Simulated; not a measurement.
The calculation used DFT PBE, scalar-relativistic, plane waves, PAW. All cells share a 420 eV cutoff and Γ-centred k meshes spaced at most about 0.3 Å⁻¹ (2π included). No spin polarisation.

These are static total energies at zero pressure.

Two relaxed structures of Sn4SeS3:

A.

Space group I4/mmm (No. 139). a = 5.908 Å, b = 5.908 Å, c = 11.805 Å, α = 90.00°, β = 90.00°, γ = 90.00°
```
atom  site  symmetry       x       y       z
  Sn    4e       4mm  0.5000  0.5000  0.2442
  Sn    4c      mmm.  0.0000  0.5000  0.0000
  Se    2a     4/mmm  0.0000  0.0000  0.0000
   S    2b     4/mmm  0.5000  0.5000  0.0000
   S    4d      -4m2  0.5000  0.0000  0.2500
```

B.

Space group Pm (No. 6). a = 4.514 Å, b = 4.064 Å, c = 11.507 Å, α = 90.00°, β = 90.04°, γ = 90.00°
| atom | site | symmetry | x | y | z |
| --- | --- | --- | --- | --- | --- |
| Sn | 1b | m | 0.6433 | 0.5000 | 0.6139 |
| Sn | 1a | m | 0.1056 | 0.0000 | 0.8752 |
| Sn | 1a | m | 0.3686 | 0.0000 | 0.3795 |
| Sn | 1b | m | 0.8654 | 0.5000 | 0.1253 |
| Se | 1b | m | 0.5272 | 0.5000 | 0.8531 |
| S | 1a | m | 0.4817 | 0.0000 | 0.1542 |
| S | 1a | m | 0.0240 | 0.0000 | 0.6466 |
| S | 1b | m | 0.9843 | 0.5000 | 0.3523 |

**Question.** Which is lower in energy, and by how much?

**Answer.** B is lower, by 40 meV/atom. A has Se and S ordered on rock salt sites, space group I4/mmm (No. 139), 25.8 Å³/atom and a gap of 0.16 eV on its mesh; B has space group Pm (No. 6), 26.4 Å³/atom and a gap of 0.82 eV. Counting S or Se atoms around Sn (for each partner element, those within 1.25 times its shortest distance or 1.15 times the sum of covalent radii, where it is the nearest in units of that sum or under 1.3; a plus sign parts groups by distance over the sum of covalent radii; a slash parts the counts of unlike sites), A has Sn 6 and B has Sn 3/3+2. Both come from invented guesses.

Weakly bound directions are ill-defined at this level, which has no dispersion term (Pm), and this can change margins and order among such cells. Kohn–Sham gaps at this level usually fall short of measured ones. Cells relaxed within their symmetry can be saddle points.
